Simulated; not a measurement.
Theory: DFT PBE, scalar-relativistic, plane waves, PAW. Cutoff 420 eV, Γ-centred meshes of about 0.25 Å⁻¹ or finer for metals and 0.3 Å⁻¹ for insulators (2π included), Gaussian smearing. No spin polarisation.

These are static total energies at zero pressure.

Compare these two cells of BeAl₄Tl₂, each relaxed at this level.

A.

```
Be Al Tl
1.0
     5.64817    0.00000    0.00000
    -2.82408    4.89145    0.00000
     0.00000    0.00000    5.23880
Be Al Tl
1 4 2
Direct
  0.00000 0.00000 0.00000
  0.50000 0.00000 0.50000
  0.00000 0.50000 0.50000
  0.50000 0.50000 0.50000
  0.00000 0.00000 0.50000
  0.33333 0.66667 0.00000
  0.66667 0.33333 0.00000
```

B.

```
Be Al Tl
1.0
     5.38012    0.00000    0.00000
    -2.69006    4.65932    0.00000
     0.00000    0.00000    6.64745
Be Al Tl
1 4 2
Cartesian
  0.0000 0.0000 1.0864
  2.6901 1.5531 3.9283
  -1.3174 3.8668 2.8603
  0.0000 1.5850 2.8603
  1.3174 3.8668 2.8603
  0.0000 0.0000 5.3444
  2.6901 1.5531 0.6168
```

**Question.** Which is lower in energy, and by how much?

**Answer.** B is lower, by 63 meV/atom. A has space group P6/mmm (No. 191), 20.7 Å³/atom and no gap on its mesh; B has space group P3m1 (No. 156), 23.8 Å³/atom and no gap. Counting all near atoms (those within 1.25 times the shortest distance at each site; a plus sign parts nearer from farther groups; a slash parts the counts of unlike sites), A has Be 2+6, Al 8/10, Tl 12 and B has Be 4, Al 1+7/6+5, Tl 1+3/14. The lower one is the more open, so pressure narrows the difference. Even the lower one lies +0.36 eV/atom against the reference forms of the elements (uncorrected), so neither is stable at this level. Both come from trial cells of a structure search, whose lowest cell (P2/m, 21.0 Å³/atom) lies 76 meV/atom below the lower of the two.

These runs have no spin–orbit coupling, which can matter for Tl. Cells relaxed within their symmetry can be saddle points. Some structure types and database cells were kept out of the candidates from the start, so a known form may be missing.

Timing: 3 of the runs behind this (PBE cell relaxation; inputs of 7 atoms) took 2.2 to 3.6 min of wall time each, on 1 to 4 threads of AMD EPYC 7571. Launch command of the longest: `dft run input.yaml --threads 1 --pin off --max-ram 2560MiB --backend cpu --events-out ev --progress --plain --runs-dir out`. The hosts were shared, and the program was a development build.
